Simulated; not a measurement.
Input, command and steps of a relaxation.

```yaml
crystal:
  lattice:
    - [3.0857779914, 1.7815747539, 5.1930058868]
    - [-3.0857779914, 1.7815747539, 5.1930058868]
    - [0.0, -3.5631495079, 5.1930058868]
  atoms:
    - { symbol: Pt, position: [0.5, 0.5, 0.5] }
    - { symbol: Pt, position: [0.0, 0.0, 0.0] }
    - { symbol: S, position: [0.1775, 0.3225, 0.75] }
    - { symbol: S, position: [0.75, 0.1775, 0.3225] }
    - { symbol: S, position: [0.3225, 0.75, 0.1775] }
    - { symbol: S, position: [0.8225, 0.6775, 0.25] }
    - { symbol: S, position: [0.25, 0.8225, 0.6775] }
    - { symbol: S, position: [0.6775, 0.25, 0.8225] }
basis:
  ecutwfc: 420
kpoints:
  mp_grid: { grid: [3, 3, 3] }
hamiltonian:
  xc: pbe
scf:
  occupations: { method: gaussian, width: 0.1 }
  lower_state_search: "off"
output:
  forces: true
  stress: true
  eigenvalues: true
relax:
  adjacent_minimum: "off"
  f_tol: 0.04
  max_steps: 70
  cell: { stress_tol: 0.4 }
```

```bash
dft run input.yaml --threads 1 --pin off --max-ram 2560MiB --backend cpu --events-out ev --progress --plain --runs-dir out
```

Method: DFT PBE, scalar-relativistic, plane waves, PAW.

Of 9 frames 9 are shown, positions in Å and forces in eV/Å; the SCF threshold varies from step to step. Steps run on the plane waves of an earlier cell, with a Pulay correction in the pressure. The basis is chosen afresh for the last frame, the zero of the energies, and at times for earlier ones too; energy and pressure step there, also at an unchanged geometry.

```xyz
8
Lattice="3.0858 1.7816 5.1930 -3.0858 1.7816 5.1930 0.0000 -3.5631 5.1930" Properties=species:S:1:pos:R:3:forces:R:3 pbc="T T T" step=1 free_energy_over_end_meV_per_atom=781.58 pressure_GPa=16.81
Pt    0.0000    0.0000    7.7895    0.0000    0.0000    0.0000
Pt    0.0000    0.0000    0.0000    0.0000    0.0000    0.0000
S    -0.4474   -1.7816    6.4913   -1.9083    0.0000    0.0000
S     1.7666    0.5033    6.4913    0.9542   -1.6527    0.0000
S    -1.3192    1.2783    6.4913    0.9542    1.6527    0.0000
S     0.4474    1.7816    9.0878    1.9083    0.0000    0.0000
S    -1.7666   -0.5033    9.0878   -0.9542    1.6527    0.0000
S     1.3192   -1.2783    9.0878   -0.9542   -1.6527    0.0000
8
Lattice="3.1746 1.8328 5.3052 -3.1746 1.8328 5.3052 0.0000 -3.6657 5.3052" Properties=species:S:1:pos:R:3:forces:R:3 pbc="T T T" step=2 free_energy_over_end_meV_per_atom=460.50 pressure_GPa=0.51
Pt    0.0000    0.0000    7.9578    0.0000    0.0000    0.0000
Pt    0.0000    0.0000    0.0000    0.0000    0.0000    0.0000
S    -0.6607   -1.8328    6.6315   -1.1529    0.0000    0.0000
S     1.9177    0.3442    6.6315    0.5765   -0.9985    0.0000
S    -1.2569    1.4886    6.6315    0.5765    0.9985    0.0000
S     0.6607    1.8328    9.2841    1.1529    0.0000    0.0000
S    -1.9177   -0.3442    9.2841   -0.5765    0.9985    0.0000
S     1.2569   -1.4886    9.2841   -0.5765   -0.9985    0.0000
8
Lattice="3.1624 1.8258 5.1897 -3.1624 1.8258 5.1897 0.0000 -3.6516 5.1897" Properties=species:S:1:pos:R:3:forces:R:3 pbc="T T T" step=3 free_energy_over_end_meV_per_atom=291.03 pressure_GPa=-4.20
Pt    0.0000    0.0000    7.7845    0.0000    0.0000    0.0000
Pt    0.0000    0.0000    0.0000    0.0000    0.0000    0.0000
S    -0.8581   -1.8258    6.4871   -0.8989    0.0000    0.0000
S     2.0102    0.1698    6.4871    0.4495   -0.7785    0.0000
S    -1.1521    1.6560    6.4871    0.4495    0.7785    0.0000
S     0.8581    1.8258    9.0820    0.8989    0.0000    0.0000
S    -2.0102   -0.1698    9.0820   -0.4495    0.7785    0.0000
S     1.1521   -1.6560    9.0820   -0.4495   -0.7785    0.0000
8
Lattice="3.1082 1.7945 5.0000 -3.1082 1.7945 5.0000 0.0000 -3.5890 5.0000" Properties=species:S:1:pos:R:3:forces:R:3 pbc="T T T" step=4 free_energy_over_end_meV_per_atom=128.08 pressure_GPa=-6.70
Pt    0.0000    0.0000    7.5000    0.0000    0.0000    0.0000
Pt    0.0000    0.0000    0.0000    0.0000    0.0000    0.0000
S    -1.0400   -1.7945    6.2500   -0.4318    0.0000    0.0000
S     2.0741   -0.0034    6.2500    0.2159   -0.3739    0.0000
S    -1.0341    1.7979    6.2500    0.2159    0.3739    0.0000
S     1.0400    1.7945    8.7500    0.4318    0.0000    0.0000
S    -2.0741    0.0034    8.7500   -0.2159    0.3739    0.0000
S     1.0341   -1.7979    8.7500   -0.2159   -0.3739    0.0000
8
Lattice="2.9931 1.7281 4.7877 -2.9931 1.7281 4.7877 0.0000 -3.4561 4.7877" Properties=species:S:1:pos:R:3:forces:R:3 pbc="T T T" step=5 free_energy_over_end_meV_per_atom=14.54 pressure_GPa=-4.54
Pt    0.0000    0.0000    7.1816    0.0000    0.0000    0.0000
Pt    0.0000    0.0000    0.0000    0.0000    0.0000    0.0000
S    -1.1909   -1.7281    5.9847    0.1193    0.0000    0.0000
S     2.0920   -0.1673    5.9847   -0.0596    0.1033    0.0000
S    -0.9011    1.8954    5.9847   -0.0596   -0.1033    0.0000
S     1.1909    1.7281    8.3785   -0.1193    0.0000    0.0000
S    -2.0920    0.1673    8.3785    0.0596   -0.1033    0.0000
S     0.9011   -1.8954    8.3785    0.0596    0.1033    0.0000
8
Lattice="2.8961 1.6720 4.7334 -2.8961 1.6720 4.7334 0.0000 -3.3441 4.7334" Properties=species:S:1:pos:R:3:forces:R:3 pbc="T T T" step=6 free_energy_over_end_meV_per_atom=2.17 pressure_GPa=1.85
Pt    0.0000    0.0000    7.1000    0.0000    0.0000    0.0000
Pt    0.0000    0.0000    0.0000    0.0000    0.0000    0.0000
S    -1.2115   -1.6720    5.9167    0.0289    0.0000    0.0000
S     2.0538   -0.2132    5.9167   -0.0144    0.0250    0.0000
S    -0.8423    1.8852    5.9167   -0.0144   -0.0250    0.0000
S     1.2115    1.6720    8.2834   -0.0289    0.0000    0.0000
S    -2.0538    0.2132    8.2834    0.0144   -0.0250    0.0000
S     0.8423   -1.8852    8.2834    0.0144    0.0250    0.0000
8
Lattice="2.9162 1.6837 4.7995 -2.9162 1.6837 4.7995 0.0000 -3.3673 4.7995" Properties=species:S:1:pos:R:3:forces:R:3 pbc="T T T" step=7 free_energy_over_end_meV_per_atom=-0.26 pressure_GPa=-0.03
Pt    0.0000    0.0000    7.1992    0.0000    0.0000    0.0000
Pt    0.0000    0.0000    0.0000    0.0000    0.0000    0.0000
S    -1.1893   -1.6837    5.9993   -0.0562    0.0000    0.0000
S     2.0528   -0.1882    5.9993    0.0281   -0.0487    0.0000
S    -0.8634    1.8718    5.9993    0.0281    0.0487    0.0000
S     1.1893    1.6837    8.3990    0.0562    0.0000    0.0000
S    -2.0528    0.1882    8.3990   -0.0281    0.0487    0.0000
S     0.8634   -1.8718    8.3990   -0.0281   -0.0487    0.0000
8
Lattice="2.9083 1.6791 4.8058 -2.9083 1.6791 4.8058 0.0000 -3.3583 4.8058" Properties=species:S:1:pos:R:3:forces:R:3 pbc="T T T" step=8 free_energy_over_end_meV_per_atom=-0.52 pressure_GPa=-0.06
Pt    0.0000    0.0000    7.2086    0.0000    0.0000    0.0000
Pt    0.0000    0.0000    0.0000    0.0000    0.0000    0.0000
S    -1.1982   -1.6791    6.0072    0.0086    0.0000    0.0000
S     2.0533   -0.1981    6.0072   -0.0043    0.0075    0.0000
S    -0.8551    1.8773    6.0072   -0.0043   -0.0075    0.0000
S     1.1982    1.6791    8.4101   -0.0086    0.0000    0.0000
S    -2.0533    0.1981    8.4101    0.0043   -0.0075    0.0000
S     0.8551   -1.8773    8.4101    0.0043    0.0075    0.0000
8
Lattice="2.9083 1.6791 4.8058 -2.9083 1.6791 4.8058 0.0000 -3.3583 4.8058" Properties=species:S:1:pos:R:3:forces:R:3 pbc="T T T" step=9 free_energy_over_end_meV_per_atom=0.00 pressure_GPa=-0.07
Pt    0.0000    0.0000    7.2086    0.0000    0.0000    0.0000
Pt    0.0000    0.0000    0.0000    0.0000    0.0000    0.0000
S    -1.1982   -1.6791    6.0072    0.0084    0.0000    0.0000
S     2.0533   -0.1981    6.0072   -0.0042    0.0073    0.0000
S    -0.8551    1.8773    6.0072   -0.0042   -0.0073    0.0000
S     1.1982    1.6791    8.4101   -0.0084    0.0000    0.0000
S    -2.0533    0.1981    8.4101    0.0042   -0.0073    0.0000
S     0.8551   -1.8773    8.4101    0.0042    0.0073    0.0000
```

The start puts this composition into another compound's structure type, which needn't suit it. At the end the space group is R-3c (tolerance 0.05 Å).

The run took 31 s on 1 thread of Arm Neoverse V2, on a shared host, peak memory 0.42 GiB.

The k mesh is coarse. Spin–orbit coupling is left out, which can shift energies with elements as heavy as these.